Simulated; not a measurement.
An input:

```yaml
crystal:
  lattice:
    - [0.0, 2.6985095788, 2.6985095788]
    - [2.6985095788, 0.0, 2.6985095788]
    - [2.6985095788, 2.6985095788, 0.0]
  atoms:
    - { symbol: Cr, position: [0.125, 0.125, 0.125], spin: 2.598, spin_axis: [0, 0, 1] }
    - { symbol: Cr, position: [0.875, 0.875, 0.875], spin: -2.598, spin_axis: [0, 0, 1] }
hamiltonian:
  xc: pbe
  pseudopotentials:
    kind: paw_fr
    paw:
      Cr: "pseudopotentials/Cr.paw"
basis:
  ecutwfc: 420
  fft_grid_basis: typed
kpoints:
  mp_grid: { grid: [10, 10, 10], shift: [0, 0, 0] }
magnetization:
  noncollinear: true
  spin_orbit: true
scf:
  occupations: { method: fermi_dirac, width: 0.05 }
```

Terminal output

```
Engine: dft, x86_64-unknown-linux-gnu
Pseudopotentials: kind: paw_fr
Pseudopotential: Cr, paw_fr, valence charge 14, recommended cutoff 420 eV (normal) 
Functional definition: PBE
  parameter kappa = 0.804
  parameter beta = 0.06672455060314922
  exchange = pbe_x(kappa = kappa, mu = beta*pi^2/3)
  correlation = pbe_c(beta = beta)
Crystal: 2 atoms, lattice volume = 39.301 Å³
Basis set: ecut = 420 eV, 749 PW (Γ)
Bands: 36, of which v1, the nominal top of the filled ones, is band 28 counted from 1 (27 counted from 0)
Symmetry: 8 space group operations + 8 with time reversal
Magnetic group: BNS 141.556 (UNI 1216), of the structure as read, at distance tolerance 3.4e-5 Å
k-points: 158 of 1000
Projection manifold: j_resolved (fully-relativistic pseudo-atomic orbitals)
Non-local potential: Cr, projectors of the file, l = 0: 3, l = 1: 4, l = 2: 6, l = 3: 2
PAW form: soft (Blöchl's): semilocal exchange-correlation on the pseudo side does not see the compensation charge
PAW one-centre angular grid: Cr, 590 points (default); XC on 64 Gauss nodes
Initial density: superposition of atomic densities (chi_scale 0.1, normalization cell)
Starting moments: Σ|m| = 5.196 μB on 2 of 2 sites
Initial wavefunctions: pseudopotential atomic-orbital guess
Functional: x = pbe(κ = 0.804, μ = 0.2195149727645171), c = pbe(β = 0.06672455060314922)
SCF iter   1: F=—  HF=-6752.246593 eV  |F-HF|=—  |Δ(HF+E_count)|=         —  Δρ=1.02e-1  dr2=3.58e0  dr2_m=7.38e-1  ethr=3.10e-3  |M|=2.68e-15 ∫|m|=4.42e0 μB  |m|>n=0.0e0 m-floor=0.0e0 τ_xc=0.0e0 mc-row=0.0e0  β_m=0.30  ⟨swp⟩=6.4  Hψ=27619  notcnv=0  defer=3
spin=Noncollinear: Kerker preconditioning applied to the charge; magnetization (m_x, m_y, m_z) channels mix plain (no charge-response kernel on spin).
SCF iter   2: F=—  HF=-6751.718490 eV  |F-HF|=—  |Δ(HF+E_count)|=   5.28e-1  Δρ=4.17e-2  dr2=5.98e-1  dr2_m=1.23e-1  ethr=3.10e-3  |M|=1.55e-15 ∫|m|=4.83e0 μB  |m|>n=0.0e0 m-floor=0.0e0 τ_xc=2.6e-4 mc-row=0.0e0  β_m=1.00  ⟨swp⟩=2.6  Hψ=11262  notcnv=0  defer=290
SCF iter   3: F=—  HF=-6751.831372 eV  |F-HF|=—  |Δ(HF+E_count)|=   1.13e-1  Δρ=3.50e-2  dr2=3.60e-2  dr2_m=1.10e-1  ethr=2.14e-3  |M|=2.81e-15 ∫|m|=5.33e0 μB  |m|>n=0.0e0 m-floor=0.0e0 τ_xc=1.7e-3 mc-row=0.0e0  β_m=1.00  ⟨swp⟩=2.2  Hψ=8227  notcnv=0  defer=290
SCF iter   4: F=—  HF=-6751.800894 eV  |F-HF|=—  |Δ(HF+E_count)|=   3.05e-2  Δρ=6.96e-3  dr2=1.08e-2  dr2_m=4.37e-3  ethr=1.29e-4  |M|=2.41e-15 ∫|m|=5.47e0 μB  |m|>n=0.0e0 m-floor=0.0e0 τ_xc=2.2e-3 mc-row=0.0e0  β_m=1.00  ⟨swp⟩=2.4  Hψ=11578  notcnv=0  defer=290
SCF iter   5: F=—  HF=-6751.816775 eV  |F-HF|=—  |Δ(HF+E_count)|=   1.59e-2  Δρ=9.36e-3  dr2=2.89e-3  dr2_m=7.88e-3  ethr=3.86e-5  |M|=3.05e-15 ∫|m|=5.59e0 μB  |m|>n=0.0e0 m-floor=0.0e0 τ_xc=2.2e-3 mc-row=0.0e0  β_m=1.00  ⟨swp⟩=2.0  Hψ=9222  notcnv=0  defer=290
SCF iter   6: F=—  HF=-6751.823178 eV  |F-HF|=—  |Δ(HF+E_count)|=   6.40e-3  Δρ=3.45e-3  dr2=1.21e-4  dr2_m=1.07e-3  ethr=1.03e-5  |M|=2.77e-15 ∫|m|=5.65e0 μB  |m|>n=0.0e0 m-floor=0.0e0 τ_xc=2.0e-3 mc-row=0.0e0  β_m=1.00  ⟨swp⟩=2.0  Hψ=7770  notcnv=0  defer=290
SCF iter   7: F=—  HF=-6751.835651 eV  |F-HF|=—  |Δ(HF+E_count)|=   1.25e-2  Δρ=2.80e-3  dr2=2.30e-5  dr2_m=7.05e-4  ethr=4.33e-7  |M|=2.53e-15 ∫|m|=5.68e0 μB  |m|>n=0.0e0 m-floor=0.0e0 τ_xc=1.9e-3 mc-row=0.0e0  β_m=0.30  ⟨swp⟩=2.0  Hψ=9280  notcnv=0  defer=290
Mixer restart at iter 7: flushing history
spin-set hold released at iteration 7 (site moments contracting): the magnetisation degrees of freedom join the quasi-Newton model from the next iteration; the mixer history was flushed
SCF iter   8: F=—  HF=-6751.845167 eV  |F-HF|=—  |Δ(HF+E_count)|=   9.52e-3  Δρ=3.47e-3  dr2=1.13e-5  dr2_m=1.08e-3  ethr=8.22e-8  |M|=1.93e-15 ∫|m|=5.70e0 μB  |m|>n=0.0e0 m-floor=0.0e0 τ_xc=1.9e-3 mc-row=0.0e0  β_m=0.60  ⟨swp⟩=2.0  Hψ=10112  notcnv=0  defer=290
SCF iter   9: F=—  HF=-6751.855913 eV  |F-HF|=—  |Δ(HF+E_count)|=   1.07e-2  Δρ=3.18e-3  dr2=5.91e-5  dr2_m=9.13e-4  ethr=4.04e-8  |M|=2.79e-15 ∫|m|=5.78e0 μB  |m|>n=0.0e0 m-floor=0.0e0 τ_xc=1.7e-3 mc-row=0.0e0  β_m=0.82  ⟨swp⟩=3.1  Hψ=12922  notcnv=0  defer=292
SCF iter  10: F=—  HF=-6751.856278 eV  |F-HF|=—  |Δ(HF+E_count)|=   3.66e-4  Δρ=5.09e-4  dr2=7.24e-5  dr2_m=2.23e-5  ethr=4.04e-8  |M|=3.87e-15 ∫|m|=5.82e0 μB  |m|>n=0.0e0 m-floor=0.0e0 τ_xc=1.7e-3 mc-row=0.0e0  β_m=0.64  ⟨swp⟩=3.0  Hψ=11802  notcnv=0  defer=300
SCF iter  11: F=—  HF=-6751.856256 eV  |F-HF|=—  |Δ(HF+E_count)|=   2.21e-5  Δρ=3.55e-4  dr2=9.61e-6  dr2_m=1.13e-5  ethr=4.04e-8  |M|=2.50e-15 ∫|m|=5.82e0 μB  |m|>n=0.0e0 m-floor=0.0e0 τ_xc=1.7e-3 mc-row=0.0e0  β_m=0.59  ⟨swp⟩=2.0  Hψ=9884  notcnv=0  defer=308
SCF iter  12: F=—  HF=-6751.856257 eV  |F-HF|=—  |Δ(HF+E_count)|=   5.18e-7  Δρ=1.26e-4  dr2=8.19e-7  dr2_m=1.42e-6  ethr=3.43e-8  |M|=2.13e-15 ∫|m|=5.82e0 μB  |m|>n=0.0e0 m-floor=0.0e0 τ_xc=1.7e-3 mc-row=0.0e0  β_m=0.79  ⟨swp⟩=2.0  Hψ=7312  notcnv=0  defer=308
SCF iter  13: F=—  HF=-6751.856257 eV  |F-HF|=—  |Δ(HF+E_count)|=   4.50e-7  Δρ=2.29e-5  dr2=2.85e-8  dr2_m=4.74e-8  ethr=3.57e-10  |M|=3.16e-15 ∫|m|=5.82e0 μB  |m|>n=0.0e0 m-floor=0.0e0 τ_xc=1.6e-3 mc-row=0.0e0  β_m=0.90  ⟨swp⟩=1.0  Hψ=15590  notcnv=0
SCF iter  14: F=-6751.856257 eV  HF=-6751.856257 eV  |F-HF|=3.60e-10  |Δ(HF+E_count)|=   2.70e-8  Δρ=4.43e-6  dr2=3.20e-9  dr2_m=1.77e-9  ethr=1.02e-10  |M|=2.95e-15 ∫|m|=5.82e0 μB  |m|>n=0.0e0 m-floor=0.0e0 τ_xc=1.6e-3 mc-row=0.0e0  ⟨swp⟩=2.0  Hψ=10770  notcnv=0
SCF 1 converged in 14 iterations: F = -6751.856257 eV  dr2 = 3.20e-9
SCF converged after 14 iterations
Magnetization: |M| = 0.0000 μB,  M = (+0.0000, -0.0000, +0.0000) μB
Absolute magnetization: 5.8179 μB (∫|m|, with the PAW one-centre terms)
  site 0: m = (-0.0000, +0.0000, +2.5954) μB, |m| = 2.5954 μB  (R = 0.96 Å)
  site 1: m = (-0.0000, +0.0000, -2.5954) μB, |m| = 2.5954 μB  (R = 0.96 Å)
Free energy (F): -6751.856257 eV
Harris-Foulkes:  -6751.856257 eV  (|F-HF|=3.60e-10)
Internal energy: -6751.846483 eV  (E = F + TS)
E sigma→0 (E₀):  -6751.851370 eV
Entropy (-TS):   -0.009774 eV (-4.887 meV/atom)
Fermi energy:    9.749251 eV
--- Per-component energies (eV) ---
  E_band       = -523.770338
  E_kinetic    = 687.789192
  E_local      = -3700.835402  (includes V_loc(G=0)·N_el)
  E_nonlocal   = 172.635056
  E_hartree    = 1582.938540
  E_xc         = -274.753338
  E_vxc        = -350.007434  (∫ρ·V_xc dr)
  E_paw        = -2402.635775  (= ΣΔE_a)
  E_vpaw       = -499.227476  (= ΣTr[D̂ρ^β])
  E_aug_tail   = 0.000705  (compensation charges beyond the density's cutoff)
  E_ewald      = -2816.985459
  E_smearing   = -0.009774  (= −TS)
  E_closure    = 0.000000  (closes the sum)
  Σ components = -6751.856257   (vs F -6751.856257, Δ=0.00e0)
```

The run behind this (2 atoms in its input) took 1.9 min (wall time) on one thread (processor not recorded). The program was a development build.
